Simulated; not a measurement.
Theory: DFT PBE, scalar-relativistic, plane waves, PAW. Settings: cutoff 420 eV, Γ-centred meshes spaced at most about 0.3 Å⁻¹, and about 0.25 Å⁻¹ or finer for metals (2π included), Gaussian smearing. No spin polarisation.

Temperature and zero-point effects are left out.

**Question.** Which of these relaxed structures of Si3Sn is the lowest in energy?
A.

```cif
data_structure
_symmetry_space_group_name_H-M 'P-6m2'
_symmetry_Int_Tables_number 187
_cell_length_a 3.5691
_cell_length_b 3.5691
_cell_length_c 7.1395
_cell_angle_alpha 90.000
_cell_angle_beta 90.000
_cell_angle_gamma 120.000
_cell_volume 78.76
loop_
_atom_site_label
_atom_site_type_symbol
_atom_site_symmetry_multiplicity
_atom_site_Wyckoff_symbol
_atom_site_fract_x
_atom_site_fract_y
_atom_site_fract_z
_atom_site_occupancy
Si1 Si 1 a 0.00000 0.00000 0.00000 1
Si2 Si 2 h 0.33333 0.66667 0.19535 1
Sn1 Sn 1 b 0.00000 0.00000 0.50000 1
```

B.

```cif
data_structure
_symmetry_space_group_name_H-M 'Pm-3m'
_symmetry_Int_Tables_number 221
_cell_length_a 4.2041
_cell_length_b 4.2041
_cell_length_c 4.2041
_cell_angle_alpha 90.000
_cell_angle_beta 90.000
_cell_angle_gamma 90.000
_cell_volume 74.31
loop_
_atom_site_label
_atom_site_type_symbol
_atom_site_symmetry_multiplicity
_atom_site_Wyckoff_symbol
_atom_site_fract_x
_atom_site_fract_y
_atom_site_fract_z
_atom_site_occupancy
Si1 Si 3 c 0.50000 0.50000 0.00000 1
Sn1 Sn 1 a 0.00000 0.00000 0.00000 1
```

C.

```cif
data_structure
_symmetry_space_group_name_H-M 'Cccm'
_symmetry_Int_Tables_number 66
_cell_length_a 5.5519
_cell_length_b 7.6068
_cell_length_c 7.5346
_cell_angle_alpha 90.000
_cell_angle_beta 90.000
_cell_angle_gamma 90.000
_cell_volume 318.20
loop_
_atom_site_label
_atom_site_type_symbol
_atom_site_symmetry_multiplicity
_atom_site_Wyckoff_symbol
_atom_site_fract_x
_atom_site_fract_y
_atom_site_fract_z
_atom_site_occupancy
Si1 Si 4 e 0.25000 0.25000 0.00000 1
Si2 Si 8 g 0.27891 0.00000 0.25000 1
Sn1 Sn 4 f 0.25000 0.75000 0.00000 1
```

**Answer.** A. The next of these, C, lies 88 meV/atom higher. Forms: A P-6m2; C Cccm; B Cu3Au (L1_2) type, Pm-3m. Counting Si atoms around Sn (those within 1.25 times the shortest such distance or 1.15 times the sum of covalent radii, 1.27 where that leaves under three; a plus sign parts nearer from farther groups; the shortest distance is added where it exceeds 1.18 times the sum of covalent radii): A has Sn 6+2 from 3.0 Å; C has Sn 6; B has Sn 12 from 3.0 Å. Origin: A and B, invented; C, invented, then shaken at random and relaxed again. The lowest form computed isn't among them: it has Si and Sn ordered on diamond sites, space group P-4m2 (No. 115), 23.9 Å³/atom and lies 244 meV/atom below the best shown. Even the lowest of the cells shown lies +0.37 eV/atom against the elements.

Cells relaxed within their symmetry can be saddle points. Some structure types and database cells were kept out of the candidates from the start, so a known form may be missing.
